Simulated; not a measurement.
Zn4S3O as one 8-atom ordering (P-43m) on the zincblende lattice, relaxed with r2SCAN. Space group P-43m (No. 215), cubic; a = 5.178 Å in the conventional setting, 17.35 Å³ an atom. Around O lie 4 Zn at 2.04 Å; around Zn lie 1 O at 2.04 Å and 3 S at 2.32 Å; around S lie 4 Zn at 2.32 Å.

```cif
data_structure
_symmetry_space_group_name_H-M 'P-43m'
_symmetry_Int_Tables_number 215
_cell_length_a 5.1778
_cell_length_b 5.1778
_cell_length_c 5.1778
_cell_angle_alpha 90.000
_cell_angle_beta 90.000
_cell_angle_gamma 90.000
_cell_volume 138.82
loop_
_atom_site_label
_atom_site_type_symbol
_atom_site_symmetry_multiplicity
_atom_site_Wyckoff_symbol
_atom_site_fract_x
_atom_site_fract_y
_atom_site_fract_z
_atom_site_occupancy
O1 O 1 a 0.00000 0.00000 0.00000 1
Zn1 Zn 4 e 0.77237 0.77237 0.77237 1
S1 S 3 c 0.50000 0.50000 0.00000 1
```

The questions ask for values computed with a plane-wave code on this geometry. Simulation only: spin-unpolarised, and no claim that this is the phase found in nature.

(1) Is there a gap with PBE, and of what kind?

(2) How does the gap change from PBE to HSE06 (4×4×4)?

(3) How does the gap change from PBE to PBE0 (4×4×4)?

(4) How strongly does the crystal screen a field with clamped ions (r2SCAN)?

Answers

(1) PBE gives a direct gap of 1.10 eV at Γ.

(2) The HSE06 gap is direct at Γ: 2.29 eV. The gap differs by +1.19 eV from PBE's.

(3) PBE0 gives a direct gap of 2.96 eV at Γ. The gap differs by +1.86 eV from PBE's.

(4) ε∞: 5.39 in all directions. Born charges, averaged over directions: O -2.62, Zn +2.07, S -1.89 e. The program notes that the ground state's band table doesn't vouch for all the bands that the response reads.

The meshes of the hybrids are coarse, so their gaps aren't converged to the digits shown.

Run times: 6 timed runs behind this (inputs of 8 atoms) took 11 to 36 s of wall time each (median 28 s), on 2 threads of AMD EPYC 7R13 (Zen 3), plus one NVIDIA H100 GPU for 3 of the runs. Of these: PBE band structure, 11 s on 2 threads; r2SCAN relaxation, 20 s on 2 threads; PBE relaxation, 31 s on 2 threads; PBE0 single point, 34 s on one NVIDIA H100 GPU, with 2 threads; HSE06 single point, 36 s on one NVIDIA H100 GPU, with 2 threads. The times give a sense of scale, and aren't a controlled comparison. The hosts were shared with other jobs. The program was a development build.
